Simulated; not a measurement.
# Y (sc type): a relaxation

The task is a relaxation on Y (sc type).

Computed with an electronic-structure code (DFT, PBE, PAW with the program's default frozen-core files, scalar-relativistic, unless a step's input says otherwise).

### 1 The structure to begin with

The structure is cubic, space group Pm-3m (No. 221). Conventional cell: a = 3.289 Å, b = 3.289 Å, c = 3.289 Å, α = 90.00°, β = 90.00°, γ = 90.00°. Y (site symmetry m-3m) has 6 Y at 3.29 Å in its first shell of neighbours.

Structure file:

```xyz
1
Lattice="3.2889 0.0000 0.0000 0.0000 3.2889 0.0000 0.0000 0.0000 3.2889" Properties=species:S:1:pos:R:3 pbc="T T T"
Y     0.0000    0.0000    0.0000
```

### 2 The calculation

input.yaml reads:

```yaml
crystal:
  lattice:
    - [3.2888882464, 0.0, 0.0]
    - [0.0, 3.2888882464, 0.0]
    - [0.0, 0.0, 3.2888882464]
  atoms:
    - { symbol: "Y", position: [0.0, 0.0, 0.0] }
kpoints:
  mp_grid: { grid: [12, 12, 12] }
scf:
  occupations: { method: gaussian, width: 2.0 }
  max_iter: 50
hamiltonian:
  xc: pbe
  pseudopotentials: { kind: paw }
output:
  forces: true
  stress: true
relax:
  f_tol: 0.005
  max_steps: 40
  cell: {}
```

The run is started by

```sh
> dft run input.yaml --threads 1 --pin off --max-ram 2048MiB --backend cpu --events-out ev --progress --plain --runs-dir out
```

**Question.** How will this run end, and is anything wrong with its input?

The run converged and reported no error. Convergence says nothing about whether the input makes sense.

In the input, scf.occupations.method is gaussian; scf.occupations.width is 2.0. Occupations are smeared over electronvolts, wider than many features of the bands.

To check: set scf.occupations.method to fermi_dirac and scf.occupations.width to 0.08.

Run times: of two timed runs behind this, the shorter took 4.5 s of wall time and the longer 6.3 s, on one thread of Arm Neoverse V2. The hosts were shared, so the times are rough. The program was a development build.
